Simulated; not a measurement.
**Zr$_{2}$CuSb$_{3}$, a slab in vacuum**

```xyz
6
Lattice="3.8230 0.0000 0.0000 0.0354 -3.9884 0.0000 0.0000 0.0000 18.3107" Properties=species:S:1:pos:R:3 pbc="T T T"
Cu    0.2034   -0.0881    7.3948
Zr    2.0668   -0.0497    5.1411
Zr    3.6568   -2.0545    1.2367
Sb    1.9630   -2.0300    7.4563
Sb    2.1319   -3.9689    2.0496
Sb    0.1878   -1.9451    4.3703
```

Level: r2SCAN, no spin polarisation; 500 eV; 5×5×1 (shifted by 0.5, 0, 0 steps) mesh; fermi-dirac occupations (width 0.1 eV); the program, fixed geometry.

**Question.** What happens at the Fermi level?

**Answer.** It is a metal, with about 2.8 states/eV a cell as the mean within 0.25 eV of the Fermi level, mostly Zr d (53 %) and Sb p (30 %).

**Question.** Which atom feels the largest force, and which way?

**Answer.** The largest is on Zr3: 3.33 eV/Å, components (3.09, 1.19, 0.35). It makes 141° with the line to a nearest neighbour, Sb5 at 2.58 Å, pointing away from it.

**Question.** What is the formation energy?

**Answer.** -0.01 eV an atom against the elements' usual phases (free molecules for gases, crystals otherwise, with no correction for O₂ or N₂), too near zero to call. Relaxing would lower it.

**Question.** What do density and ELF say about some of the short contacts?

**Answer.** Zr–Sb at 2.58 Å: least valence density 0.53 e/Å³ and ELF 0.49 there. Cu–Sb at 2.62 Å: least valence density 0.35 e/Å³ and ELF 0.43 there. Cu–Zr at 2.92 Å: least valence density 0.19 e/Å³ and ELF 0.22 there. These are pseudo-fields; inside the PAW spheres they differ from the all-electron ones.

Origin: a slab in vacuum, so it need not be a known compound. Caveats: the exchange-correlation potential is rough where the density is thin; the k mesh is coarse if the cell is a metal; atoms or cell far from equilibrium; stress is the mean over slab and vacuum.

Run time: the run behind this (6 atoms in its input) needed 80 s of wall time on 2 threads (processor not recorded). Command: `dft run input.yaml --threads 2 --pin off --max-ram 2560MiB --backend cpu --events-out ev --progress --plain --runs-dir out`. The program was a development build.
